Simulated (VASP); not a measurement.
Crystal: AgI.

```
CELL_PARAMETERS angstrom
0.00000 3.12079 3.12079
3.12079 0.00000 3.12079
3.12079 3.12079 0.00000
ATOMIC_POSITIONS crystal
Ag 0.50000 0.50000 0.50000
I 0.00000 0.00000 0.00000
```

The cell was built by a generator and needn't be a form met in nature.

Base run:

```yaml
Program: VASP 6.6.1
Functional: PBE
Potentials_or_basis: VASP PAW PBE potentials, release 64 (Ag, I)
Cutoff: 520 eV
k_mesh: 5 × 5 × 5
Occupations: fermi-dirac, width 0.1 eV
Spin: no spin polarisation
```

Its results: band gap on the k mesh 1.03 eV, indirect (least direct gap 2.14 eV); pressure -1.2 GPa.

Question: The run is repeated on the same cell with these changes: functional from PBE to PBEsol. What comes out?

Answer: Band gap on the k mesh 0.89 eV, indirect (least direct gap 2.01 eV); pressure -4.1 GPa.

PBEsol binds more tightly than PBE, so the same cell stands under less pressure.

Caveats: spin-orbit coupling is left out, which moves the levels of the heavy elements; an odd mesh through Γ misses points on the zone boundary, where band edges often lie; the PAW data sets were made with another functional, which shifts forces and pressure a little (some runs).

Wall-clock times with 2 atoms in the input: PBE single point, 29 s; PBEsol single point, 30 s. They ran on one MPI rank of Intel Xeon Platinum 8175M (Skylake/Cascade Lake). Launch command: `mpirun -np 1 vasp_std > vasp.out`. The times give a sense of scale, and aren't a controlled comparison. The hosts were shared with other jobs.
